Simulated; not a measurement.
(10−10) slab of wurtzite InP, 26.4 Å thick as cut, bare faces

PAW, plane waves, no spin–orbit coupling unless named; atoms relaxed with PBEsol, the curve by HSE06. The curve holds the local part of the PAW potentials, so its shape inside matter depends on the files.

```yaml
crystal:
  lattice:
    - [0.00000, 0.00000, 6.80809]
    - [4.14912, 0.00000, 0.00000]
    - [0.00000, 39.35046, 0.00000]
  atoms:
    - { symbol: In, position: [0.98505, 0.99884, 0.19267] }
    - { symbol: In, position: [0.99390, 0.49880, 0.28625] }
    - { symbol: In, position: [0.99558, 0.99874, 0.37798] }
    - { symbol: In, position: [0.99553, 0.49864, 0.46936] }
    - { symbol: In, position: [0.99569, 0.99857, 0.56065] }
    - { symbol: In, position: [0.99630, 0.49848, 0.65174] }
    - { symbol: In, position: [0.99804, 0.99848, 0.74243] }
    - { symbol: In, position: [0.05471, 0.49840, 0.82115] }
    - { symbol: In, position: [0.55449, 0.49885, 0.17878] }
    - { symbol: In, position: [0.49803, 0.99879, 0.25752] }
    - { symbol: In, position: [0.49652, 0.49875, 0.34817] }
    - { symbol: In, position: [0.49556, 0.99866, 0.43928] }
    - { symbol: In, position: [0.49561, 0.49859, 0.53057] }
    - { symbol: In, position: [0.49544, 0.99850, 0.62197] }
    - { symbol: In, position: [0.49416, 0.49844, 0.71368] }
    - { symbol: In, position: [0.48540, 0.99836, 0.80721] }
    - { symbol: P, position: [0.36795, 0.99884, 0.19586] }
    - { symbol: P, position: [0.36961, 0.49878, 0.28735] }
    - { symbol: P, position: [0.37026, 0.99874, 0.37842] }
    - { symbol: P, position: [0.37015, 0.49866, 0.46969] }
    - { symbol: P, position: [0.37030, 0.99858, 0.56103] }
    - { symbol: P, position: [0.37079, 0.49850, 0.65251] }
    - { symbol: P, position: [0.37324, 0.99843, 0.74453] }
    - { symbol: P, position: [0.39418, 0.49841, 0.84136] }
    - { symbol: P, position: [0.89391, 0.49883, 0.15853] }
    - { symbol: P, position: [0.87319, 0.99881, 0.25539] }
    - { symbol: P, position: [0.87097, 0.49875, 0.34745] }
    - { symbol: P, position: [0.87020, 0.99865, 0.43890] }
    - { symbol: P, position: [0.87023, 0.49857, 0.53024] }
    - { symbol: P, position: [0.87012, 0.99848, 0.62149] }
    - { symbol: P, position: [0.86979, 0.49848, 0.71259] }
    - { symbol: P, position: [0.86820, 0.99841, 0.80410] }
```

Planar mean of the electrostatic potential energy along the normal, from the vacuum level:

```json
{"z (Å)": "0.00", "v (eV)": "0.00"}
{"z (Å)": "0.29", "v (eV)": "0.00"}
{"z (Å)": "0.73", "v (eV)": "0.00"}
{"z (Å)": "1.02", "v (eV)": "0.00"}
{"z (Å)": "1.31", "v (eV)": "0.00"}
{"z (Å)": "1.60", "v (eV)": "0.00"}
{"z (Å)": "2.04", "v (eV)": "0.00"}
{"z (Å)": "2.33", "v (eV)": "0.00"}
{"z (Å)": "2.62", "v (eV)": "0.00"}
{"z (Å)": "3.06", "v (eV)": "0.00"}
{"z (Å)": "3.35", "v (eV)": "-0.01"}
{"z (Å)": "3.64", "v (eV)": "-0.01"}
{"z (Å)": "4.08", "v (eV)": "-0.05"}
{"z (Å)": "4.37", "v (eV)": "-0.11"}
{"z (Å)": "4.66", "v (eV)": "-0.24"}
{"z (Å)": "4.96", "v (eV)": "-0.54"}
{"z (Å)": "5.39", "v (eV)": "-1.76"}
{"z (Å)": "5.68", "v (eV)": "-3.80"}
{"z (Å)": "5.98", "v (eV)": "-6.38"}
{"z (Å)": "6.41", "v (eV)": "-9.62"}
{"z (Å)": "6.70", "v (eV)": "-10.88"}
{"z (Å)": "7.00", "v (eV)": "-12.30"}
{"z (Å)": "7.43", "v (eV)": "-14.78"}
{"z (Å)": "7.72", "v (eV)": "-13.86"}
{"z (Å)": "8.02", "v (eV)": "-10.77"}
{"z (Å)": "8.31", "v (eV)": "-6.72"}
{"z (Å)": "8.74", "v (eV)": "-3.07"}
{"z (Å)": "9.04", "v (eV)": "-3.06"}
{"z (Å)": "9.33", "v (eV)": "-4.98"}
{"z (Å)": "9.76", "v (eV)": "-10.09"}
{"z (Å)": "10.06", "v (eV)": "-11.90"}
{"z (Å)": "10.35", "v (eV)": "-12.17"}
{"z (Å)": "10.78", "v (eV)": "-12.07"}
{"z (Å)": "11.08", "v (eV)": "-12.28"}
{"z (Å)": "11.37", "v (eV)": "-11.77"}
{"z (Å)": "11.66", "v (eV)": "-9.62"}
{"z (Å)": "12.10", "v (eV)": "-4.54"}
{"z (Å)": "12.39", "v (eV)": "-2.97"}
{"z (Å)": "12.68", "v (eV)": "-3.25"}
{"z (Å)": "13.12", "v (eV)": "-7.26"}
{"z (Å)": "13.41", "v (eV)": "-10.49"}
{"z (Å)": "13.70", "v (eV)": "-12.04"}
{"z (Å)": "14.14", "v (eV)": "-12.06"}
{"z (Å)": "14.43", "v (eV)": "-12.08"}
{"z (Å)": "14.72", "v (eV)": "-12.23"}
{"z (Å)": "15.01", "v (eV)": "-11.51"}
{"z (Å)": "15.45", "v (eV)": "-7.31"}
{"z (Å)": "15.74", "v (eV)": "-4.16"}
{"z (Å)": "16.03", "v (eV)": "-2.93"}
{"z (Å)": "16.47", "v (eV)": "-4.57"}
{"z (Å)": "16.76", "v (eV)": "-7.90"}
{"z (Å)": "17.05", "v (eV)": "-10.89"}
{"z (Å)": "17.49", "v (eV)": "-12.21"}
{"z (Å)": "17.78", "v (eV)": "-12.02"}
{"z (Å)": "18.07", "v (eV)": "-12.09"}
{"z (Å)": "18.36", "v (eV)": "-12.19"}
{"z (Å)": "18.80", "v (eV)": "-10.06"}
{"z (Å)": "19.09", "v (eV)": "-6.69"}
{"z (Å)": "19.38", "v (eV)": "-3.80"}
{"z (Å)": "19.82", "v (eV)": "-3.13"}
{"z (Å)": "20.11", "v (eV)": "-5.06"}
{"z (Å)": "20.40", "v (eV)": "-8.51"}
{"z (Å)": "20.84", "v (eV)": "-11.91"}
{"z (Å)": "21.13", "v (eV)": "-12.19"}
{"z (Å)": "21.42", "v (eV)": "-12.00"}
{"z (Å)": "21.72", "v (eV)": "-12.12"}
{"z (Å)": "22.15", "v (eV)": "-11.72"}
{"z (Å)": "22.44", "v (eV)": "-9.55"}
{"z (Å)": "22.74", "v (eV)": "-6.08"}
{"z (Å)": "23.17", "v (eV)": "-2.99"}
{"z (Å)": "23.46", "v (eV)": "-3.30"}
{"z (Å)": "23.76", "v (eV)": "-5.59"}
{"z (Å)": "24.19", "v (eV)": "-10.54"}
{"z (Å)": "24.48", "v (eV)": "-12.06"}
{"z (Å)": "24.78", "v (eV)": "-12.19"}
{"z (Å)": "25.07", "v (eV)": "-12.01"}
{"z (Å)": "25.50", "v (eV)": "-12.21"}
{"z (Å)": "25.80", "v (eV)": "-11.48"}
{"z (Å)": "26.09", "v (eV)": "-9.00"}
{"z (Å)": "26.53", "v (eV)": "-4.08"}
{"z (Å)": "26.82", "v (eV)": "-2.90"}
{"z (Å)": "27.11", "v (eV)": "-3.49"}
{"z (Å)": "27.55", "v (eV)": "-7.95"}
{"z (Å)": "27.84", "v (eV)": "-10.95"}
{"z (Å)": "28.13", "v (eV)": "-12.18"}
{"z (Å)": "28.42", "v (eV)": "-12.20"}
{"z (Å)": "28.86", "v (eV)": "-12.07"}
{"z (Å)": "29.15", "v (eV)": "-12.17"}
{"z (Å)": "29.44", "v (eV)": "-11.22"}
{"z (Å)": "29.88", "v (eV)": "-6.65"}
{"z (Å)": "30.17", "v (eV)": "-3.71"}
{"z (Å)": "30.46", "v (eV)": "-2.87"}
{"z (Å)": "30.90", "v (eV)": "-4.96"}
{"z (Å)": "31.19", "v (eV)": "-8.82"}
{"z (Å)": "31.48", "v (eV)": "-12.55"}
{"z (Å)": "31.77", "v (eV)": "-14.65"}
{"z (Å)": "32.21", "v (eV)": "-13.33"}
{"z (Å)": "32.50", "v (eV)": "-11.47"}
{"z (Å)": "32.79", "v (eV)": "-10.30"}
{"z (Å)": "33.23", "v (eV)": "-7.55"}
{"z (Å)": "33.52", "v (eV)": "-5.08"}
{"z (Å)": "33.81", "v (eV)": "-2.59"}
{"z (Å)": "34.25", "v (eV)": "-0.79"}
{"z (Å)": "34.54", "v (eV)": "-0.35"}
{"z (Å)": "34.83", "v (eV)": "-0.16"}
{"z (Å)": "35.12", "v (eV)": "-0.07"}
{"z (Å)": "35.56", "v (eV)": "-0.02"}
{"z (Å)": "35.85", "v (eV)": "-0.01"}
{"z (Å)": "36.14", "v (eV)": "0.00"}
{"z (Å)": "36.58", "v (eV)": "0.00"}
{"z (Å)": "36.87", "v (eV)": "0.00"}
{"z (Å)": "37.16", "v (eV)": "0.00"}
{"z (Å)": "37.60", "v (eV)": "0.00"}
{"z (Å)": "37.89", "v (eV)": "0.00"}
{"z (Å)": "38.18", "v (eV)": "0.00"}
{"z (Å)": "38.48", "v (eV)": "0.00"}
{"z (Å)": "38.91", "v (eV)": "0.00"}
{"z (Å)": "39.20", "v (eV)": "0.00"}
```

Question: How far below the vacuum level do the top filled and the lowest empty level lie, by each functional?

Answer: PBEsol: 5.13 and 4.36 eV (gap 0.77 eV, a 4×6×1 mesh); HSE06: 5.56 and 3.95 eV (gap 1.60 eV, a 3×4×1 mesh); r²SCAN: 5.34 and 4.08 eV (gap 1.26 eV, a 3×4×1 mesh). Either level can be a surface state and not a band edge of the crystal.

Wall time of the runs: PBEsol single point (4 atoms), 2.1 s on 7 threads; r2SCAN single point (2 runs, 4 to 32 atoms), 4.1 to 6 s each on 7 to 8 threads, plus one NVIDIA GB300 GPU for one of the runs; PBEsol relaxation (32 atoms), 25 s on one NVIDIA GB300 GPU, with 8 threads; HSE06 single point (2 runs, 4 to 32 atoms), 68 s to 12 min each on 7 to 8 threads, plus one NVIDIA GB300 GPU for one of the runs. They ran on 7 to 8 threads of Arm Neoverse V2, plus one NVIDIA GB300 GPU for 3 of the runs. Launch command of the longest: `dft run in.yaml --threads 7 --pin off --max-ram 13300MiB --runs-dir r --events-out ev --progress --plain`. Each time covers all that its run computed. The hosts were shared, and the program was a development build.
